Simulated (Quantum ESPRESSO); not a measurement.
A calculation with Quantum ESPRESSO 7.5 of NbW (ASE script, structure from a P1 CIF):

Contents of run.py:

```python
import numpy as np
from ase.calculators.espresso import Espresso, EspressoProfile
from ase.io import read

atoms = read('NbW.cif')

input_data = {
    'control': {'calculation': 'scf', 'prefix': 'pwscf', 'outdir': './tmp', 'tprnfor': True, 'tstress': True, 'disk_io': 'nowf'},
    'system': {'ecutwfc': 55.0, 'ecutrho': 440.0, 'nbnd': 21, 'occupations': 'smearing', 'smearing': 'fd', 'degauss': 0.00367493},
    'electrons': {'conv_thr': 4e-10, 'electron_maxstep': 120, 'mixing_beta': 0.5},
}
pseudopotentials = {'W': 'W_pbe_v1.2.uspp.F.UPF', 'Nb': 'Nb.pbe-spn-kjpaw_psl.0.3.0.UPF'}
profile = EspressoProfile(command='pw.x', pseudo_dir='pseudo')
dft = Espresso(profile=profile, input_data=input_data, pseudopotentials=pseudopotentials, kpts=(9, 9, 9), koffset=(0, 0, 0))
atoms.calc = dft

print(f'energy {atoms.get_potential_energy():.8f} eV')
print('forces (eV/A)')
print(np.round(atoms.get_forces(), 6))
print('stress (eV/A^3, Voigt)')
print(np.round(atoms.get_stress(), 8))
print(f'Fermi level {dft.get_fermi_level():.4f} eV')
```

File NbW.cif:

```cif
data_NbW
_cell_length_a 3.78915897
_cell_length_b 3.78915897
_cell_length_c 3.78915897
_cell_angle_alpha 60.00000000
_cell_angle_beta 60.00000000
_cell_angle_gamma 60.00000000
_space_group_name_H-M_alt 'P1'
_space_group_name_Hall 'P 1'
_space_group_IT_number 1
loop_
_space_group_symop_operation_xyz
'x,y,z'
loop_
_atom_site_label
_atom_site_type_symbol
_atom_site_symmetry_multiplicity
_atom_site_Wyckoff_symbol
_atom_site_fract_x
_atom_site_fract_y
_atom_site_fract_z
_atom_site_occupancy
Nb1 Nb 1 a 0.0000000000 0.0000000000 0.0000000000 1
W1 W 1 a 0.5000000000 0.5000000000 0.5000000000 1
```

Potentials or basis: SSSP 1.3 efficiency PBE.

Run with:

```sh
$ OMP_NUM_THREADS=1 python run.py
```

The cell was built by a generator and needn't be a form met in nature.

Q: Write the same calculation in another form: native input, structure typed inline.

A: As run:

pw.in

```
&CONTROL
  calculation = 'scf'
  prefix = 'pwscf'
  outdir = './tmp'
  pseudo_dir = './pseudo'
  tprnfor = .true.
  tstress = .true.
  disk_io = 'nowf'
/
&SYSTEM
  ibrav = 0
  nat = 2
  ntyp = 2
  ecutwfc = 55
  ecutrho = 440
  nbnd = 21
  occupations = 'smearing'
  smearing = 'fd'
  degauss = 0.00367493
/
&ELECTRONS
  conv_thr = 4d-10
  electron_maxstep = 120
  mixing_beta = 0.5
/
ATOMIC_SPECIES
Nb    92.9064 Nb.pbe-spn-kjpaw_psl.0.3.0.UPF
W    183.8400 W_pbe_v1.2.uspp.F.UPF
CELL_PARAMETERS angstrom
   0.0000000000    2.6793400000    2.6793400000
   2.6793400000    0.0000000000    2.6793400000
   2.6793400000    2.6793400000    0.0000000000
ATOMIC_POSITIONS crystal
Nb     0.0000000000    0.0000000000    0.0000000000
W      0.5000000000    0.5000000000    0.5000000000
K_POINTS automatic
9 9 9 0 0 0
```

Potentials or basis: SSSP 1.3 efficiency PBE.

Command:

```sh
$ OMP_NUM_THREADS=1 pw.x -in pw.in > pw.out
```

Both were run:

|  | ASE script, structure from a P1 CIF | native input, structure typed inline |
| --- | --- | --- |
| Pressure | 0.0 GPa | 0.0 GPa |
| Band gap on the k mesh | none (metal or under the smearing width) | none (metal or under the smearing width) |

Keys that steer only the numerical path or the files written may differ.

Of two timed runs behind this (PBE single point; inputs of 2 atoms), the shorter took 34 s of wall time and the longer 64 s, on one thread of Arm Neoverse V2. The hosts were shared, so the times are rough.
